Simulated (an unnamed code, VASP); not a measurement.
# Cross-check of MgO between VASP and the unnamed code, part 2 of 2

One calculation is typed for both programs; each brings its own data sets. How far apart do they land? The cell is taken from a series of runs on this material, whose earlier steps may have relaxed, scaled, displaced or heated it; both programs get it as it stands.

VASP 6.6.1 and the unnamed code.

So far. Step 2 (unnamed code: single point, HSE06): The run ends at a pressure of -7.05 GPa.

## (3) VASP: single point, HSE06

Level of this step: HSE06; plane waves and PAW (Mg, O) (VASP).

The same cell, functional, mesh and smearing now go to VASP, with its own data sets.

Lines of VASP's logs that name or quote its potential files are left out.

The run reads the wave functions of an earlier VASP run, which isn't shown here.

File INCAR:

```
SYSTEM = MgO
PREC = Accurate
ENCUT = 520
EDIFF = 1E-06
NELM = 100
ISMEAR = -1
SIGMA = 0.02
LREAL = .FALSE.
ALGO = Normal
LHFCALC = .TRUE.
AEXX = 0.25
GGA = PE
HFSCREEN = 0.208
LASPH = .TRUE.
NBANDS = 14
PRECFOCK = Fast
LORBIT = 11
LWAVE = .FALSE.
LCHARG = .FALSE.
KPAR = 8
ISIF = 2
```

File POSCAR:

```
MgO
1.0
    3.0699541400      0.0000000000      0.0000000000
    0.0000000000      3.0699541400      0.0000000000
    0.0000000000      0.0000000000      4.1431727243
Mg O
2 2
Direct
    0.0000000000      0.0000000000      0.0000000000
    0.5000000000      0.5000000000      0.5000000000
    0.0000000000      0.0000000000      0.5000000000
    0.5000000000      0.5000000000      0.0000000000
```

File KPOINTS:

```
Automatic mesh
0
Gamma
6 6 5
0 0 0
```

Potentials, in the order of the species: Mg and O (PBE family, release 64).

Run with:

```
> mpirun -np 8 vasp_std
```

Numbers of over 12 decimals in the logs are rounded to 6 here.

The log of the run:

```text
[banner, memory and clock lines left out]
running    8 mpi-ranks, on    1 nodes
 distrk:  each k-point on    1 cores,    8 groups
 distr:  one band on    1 cores,    1 groups

 POSCAR found type information on POSCAR MgO
 POSCAR found :  2 types and       4 ions
|                                                                             |
|           W    W    AA    RRRRR   N    N  II  N    N   GGGG   !!!           |
|           W    W   A  A   R    R  NN   N  II  NN   N  G    G  !!!           |
|           W    W  A    A  R    R  N N  N  II  N N  N  G       !!!           |
|           W WW W  AAAAAA  RRRRR   N  N N  II  N  N N  G  GGG   !            |
|           WW  WW  A    A  R   R   N   NN  II  N   NN  G    G                |
|           W    W  A    A  R    R  N    N  II  N    N   GGGG   !!!           |
|                                                                             |
|     For optimal performance we recommend to set                             |
|       NCORE = 2 up to number-of-cores-per-socket                            |
|     NCORE specifies how many cores store one orbital (NPAR=cpu/NCORE).      |
|     This setting can greatly improve the performance of VASP for DFT.       |
|     The default, NCORE=1 might be grossly inefficient on modern             |
|     multi-core architectures or massively parallel machines. Do your        |
|     Unfortunately you need to use the default for GW and RPA                |
|     calculations (for HF NCORE is supported but not extensively tested      |
|     yet).                                                                   |
|                                                                             |

 LDA part: xc-table for (Slater+PW92), standard interpolation
 found WAVECAR, reading the header
 POSCAR, INCAR and KPOINTS ok, starting setup
 FFT: planning ... GRIDC
 FFT: planning ... GRID_SOFT
 FFT: planning ... GRID
 reading WAVECAR
 the WAVECAR file was read successfully
 initial charge from wavefunction
 entering main loop
       N       E                     dE             d eps       ncg     rms          rms(c)
DAV:   1    -0.283375975963E+02   -0.28338E+02   -0.38586E-01   840   0.578E+00    0.428E-01
DAV:   2    -0.283411776485E+02   -0.35801E-02   -0.10442E-02   894   0.745E-01    0.281E-01
DAV:   3    -0.283400068091E+02    0.11708E-02   -0.77167E-04   984   0.226E-01    0.180E-01
DAV:   4    -0.283397204148E+02    0.28639E-03   -0.12190E-04   906   0.103E-01    0.114E-01
DAV:   5    -0.283396087214E+02    0.11169E-03   -0.34260E-05   906   0.704E-02    0.649E-02
DAV:   6    -0.283395718995E+02    0.36822E-04   -0.16523E-05   888   0.489E-02    0.363E-02
DAV:   7    -0.283395595276E+02    0.12372E-04   -0.43649E-06   900   0.251E-02    0.212E-02
DAV:   8    -0.283395555912E+02    0.39365E-05   -0.15633E-06   648   0.146E-02    0.128E-02
DAV:   9    -0.283395544514E+02    0.11398E-05   -0.70774E-07   474   0.105E-02    0.766E-03
DAV:  10    -0.283395537186E+02    0.73280E-06   -0.21445E-07   474   0.590E-03
   1 F= -.28339554E+02 E0= -.28339554E+02  d E =-.134655E-10
```

From OUTCAR (step 3):

```text
ion  position               nearest neighbor table
   1  0.000  0.000  0.000-   3 2.07   3 2.07   4 2.17   4 2.17   4 2.17   4 2.17   2 3.00   2 3.00
                             2 3.00   2 3.00   2 3.00   2 3.00   2 3.00   2 3.00
   2  0.500  0.500  0.500-   4 2.07   4 2.07   3 2.17   3 2.17   3 2.17   3 2.17   1 3.00   1 3.00
                             1 3.00   1 3.00   1 3.00   1 3.00   1 3.00   1 3.00
   3  0.000  0.000  0.500-   1 2.07   1 2.07   2 2.17   2 2.17   2 2.17   2 2.17
   4  0.500  0.500  0.000-   2 2.07   2 2.07   1 2.17   1 2.17   1 2.17   1 2.17

  LATTYP: Found a simple tetragonal cell.
 ALAT       =     3.0699541400
 C/A-ratio  =     1.3495878229

 Subroutine GETGRP returns: Found 16 space group operations
 (whereof 16 operations were pure point group operations)

The static configuration has the point symmetry D_4h.

 Found     30 irreducible k-points:

   k-points           NKPTS =     30   k-points in BZ     NKDIM =    180   number of bands    NBANDS=     14

   dimension x,y,z NGX =    24 NGY =   24 NGZ =   32
   dimension x,y,z NGXF=    48 NGYF=   48 NGZF=   64

   ENCUT  =  520.0 eV  38.22 Ry    6.18 a.u.   5.71  5.71  7.70*2*pi/ulx,y,z

   NELECT =      16.0000    total number of electrons

 k-points in reciprocal lattice and weights: Automatic mesh
   0.00000000  0.00000000  0.00000000       0.006
   0.16666667  0.00000000  0.00000000       0.022
   0.33333333  0.00000000  0.00000000       0.022
   0.50000000  0.00000000  0.00000000       0.011
   0.16666667  0.16666667  0.00000000       0.022
   0.33333333  0.16666667  0.00000000       0.044
   0.50000000  0.16666667  0.00000000       0.022
   0.33333333  0.33333333  0.00000000       0.022
   0.50000000  0.33333333  0.00000000       0.022
[...]
0.50000000  0.33333333  0.40000000       0.044
   0.50000000  0.50000000  0.40000000       0.011

  exchange ACFDT corr.  =         0.00000000  see jH, gK, PRB 81, 115126

 average (electrostatic) potential at core
       1 -31.2693       2 -31.2693       3 -63.7505       4 -63.7505

 E-fermi :   2.0895

 k-point     1 :       0.0000    0.0000    0.0000
  band No.  band energies     occupation
    ...
      4       0.0999      2.00000
      5       0.0999      2.00000
      6       1.5295      2.00000
      7       1.6815      2.00000
      8       1.6815      2.00000
      9       7.6010      0.00000
     10      12.0829      0.00000
     11      12.9732      0.00000
     12      16.9016      0.00000
     13      18.9740      0.00000
    ...

 k-point     2 :       0.1667    0.0000    0.0000
  band No.  band energies     occupation
    ...
      4      -0.5685      2.00000
      5       0.2117      2.00000
      6       0.6752      2.00000
      7       1.2964      2.00000
      8       1.5874      2.00000
      9       8.6989      0.00000
     10      12.6712      0.00000
     11      13.8768      0.00000
     12      16.5819      0.00000
     13      17.2680      0.00000
    ...

 k-point     3 :       0.3333    0.0000    0.0000
  band No.  band energies     occupation
    ...
      4      -1.4617      2.00000
      5      -0.9172      2.00000
      6       0.5164      2.00000
      7       0.5989      2.00000
      8       1.3174      2.00000
      9      10.7068      0.00000
     10      13.3027      0.00000
     11      15.5842      0.00000
     12      15.7181      0.00000
     13      15.8780      0.00000
    ...

  Total       -2.4620134     -2.4620134     -0.5303938      0.0000000      0.0000000      0.0000000
  in kB     -101.0192575   -101.0192575    -21.7626711      0.0000000      0.0000000      0.0000000
  external PRESSURE =     -74.6003954 kB  Pullay stress =       0.0000000 kB

  energy-cutoff  :      520.00
  volume of cell :       39.05
      direct lattice vectors                 reciprocal lattice vectors
     3.069954140  0.000000000  0.000000000     0.325737765  0.000000000  0.000000000
     0.000000000  3.069954140  0.000000000     0.000000000  0.325737765  0.000000000
     0.000000000  0.000000000  4.143172724     0.000000000  0.000000000  0.241360925

 POSITION                                       TOTAL-FORCE (eV/Angst)
 -----------------------------------------------------------------------------------
      0.00000      0.00000      0.00000         0.000000      0.000000     -0.000000
      1.53498      1.53498      2.07159        -0.000000     -0.000000      0.000000
      0.00000      0.00000      2.07159         0.000000      0.000000     -0.000000
      1.53498      1.53498      0.00000         0.000000      0.000000     -0.000000
 -----------------------------------------------------------------------------------
    total drift:                                0.000694      0.000658      0.000247

  FREE ENERGIE OF THE ION-ELECTRON SYSTEM (eV)
  ---------------------------------------------------
  free  energy   TOTEN  =       -28.3395537186 eV

  energy  without entropy=      -28.3395537185  energy(sigma->0) =      -28.33955372

 total charge
# of ion       s       p       d       tot
------------------------------------------
    1        0.139   0.165   0.070   0.374
    2        0.139   0.165   0.070   0.374
    3        1.546   3.562   0.000   5.108
    4        1.546   3.562   0.000   5.108
--------------------------------------------------
tot          3.368   7.455   0.141  10.964

[... 3 further parts left out ...]
```

The run ends at a pressure of -7.46 GPa.

## (4) Comparison

Known differences besides the potentials themselves: exact exchange at q = 0 is treated differently, which shows on coarse meshes; VASP keeps PBE cores, the unnamed code makes them for the functional; the data sets hold 32 valence electrons in the unnamed code (on its PAW soft_1 files) and 16 in VASP; the cutoff is 600 eV in the unnamed code and 520 eV in VASP; VASP takes a coarser grid for exact exchange (PRECFOCK = Fast). Total energies have different zeros and are not compared.

Compared:

| quantity | unnamed code | VASP | difference |
| --- | --- | --- | --- |
| pressure (GPa) | -7.05 | -7.46 | +0.41 |
| gap on the k mesh (eV) | 5.967 | 5.920 | +0.048 |

A gap on the mesh is an upper bound, since the band edges may lie between its points.

## (5) Summary of results

| Property | Result |
| --- | --- |
| difference in gap on the k mesh (single point, HSE06) | 0.048 eV |

In words: The difference in gap on the k mesh is 0.048 eV (single point, HSE06), within the 0.08 eV picked in this series as the mark of a large difference. The data sets hold unlike numbers of valence electrons (32 in the unnamed code and 16 in VASP), so part of the differences may come from the potentials. Such differences can come from data sets, numerical settings and the points named under the comparisons, not from the functional's error against experiment.

[Lines on the potential files, build, host, timing and source positions are cut from VASP's logs without a mark.]

[Logs are printed without paths, hosts, clocks, repeated set-up lines and the standing remarks that a program may print on its own settings, such as how far it seeks lower states.]

[Hosts, paths, dates, database ids (printed as entryN), source tags and the programs' standing remarks are cut or masked in the printed files.]

[VASP runs that did not converge can be left out without a line of their own.]
